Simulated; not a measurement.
## Sr₃SnO: Sr-87 nuclear quadrupole resonance

Cell: a COD entry, ions relaxed with PBE at fixed cell.

```
Sr Sn O
1.0
     5.12000    0.00000    0.00000
     0.00000    5.12000    0.00000
     0.00000    0.00000    5.12000
Sr Sn O
3 1 1
Direct
  0.00000 0.50000 0.50000
  0.50000 0.00000 0.50000
  0.50000 0.50000 0.00000
  0.00000 0.00000 0.00000
  0.50000 0.50000 0.50000
```

Atom numbers follow the list; atoms alike are taken as one site, whose name carries the number of the first.

Level of theory: DFT, r2SCAN, plane waves and PAW, scalar-relativistic, 500 eV cutoff, Γ-centred 9×9×9 k-points, Fermi–Dirac smearing 0.05 eV.

Sr-87: I = 9/2, Q = 305.0 mb (year-2017 value). Static lattice, zero field.

(1) The simulated lines lie at 2.09, 4.18, 6.26, 8.35 MHz. What are |C_Q|, η and |V_zz| at Sr?

Results:

(1) For I = 9/2 and η = 0 the lines are |C_Q|/24 times 1, 2, 3 and 4; η shifts the lowest up most. Here |C_Q| = 50.1 MHz, η = 0.00 and |V_zz| = 6.80 × 10²¹ V/m². The calculation gives V_zz negative; the lines don't show the sign. The site has 2 O at 2.56 Å, angle 180°.

An axis of threefold or higher order runs through Sr, so V_zz lies along it and η is zero.

With no gap above 0.1 eV, as in a metal, the gradients can converge slowly in k. Without spin–orbit coupling (the program notes it for Sr) the gradients can shift by some per cent, and by up to a factor of two, as the program warns.

The run took 4.1 s of wall time (14 s of CPU time) and 0.83 GiB at its peak, on 4 threads of Intel Xeon 6975P-C (Granite Rapids) (x86_64; 44 cores open to the job, memory cap 10.0 GiB, no GPU), a shared host with a load of 0.2 a core.
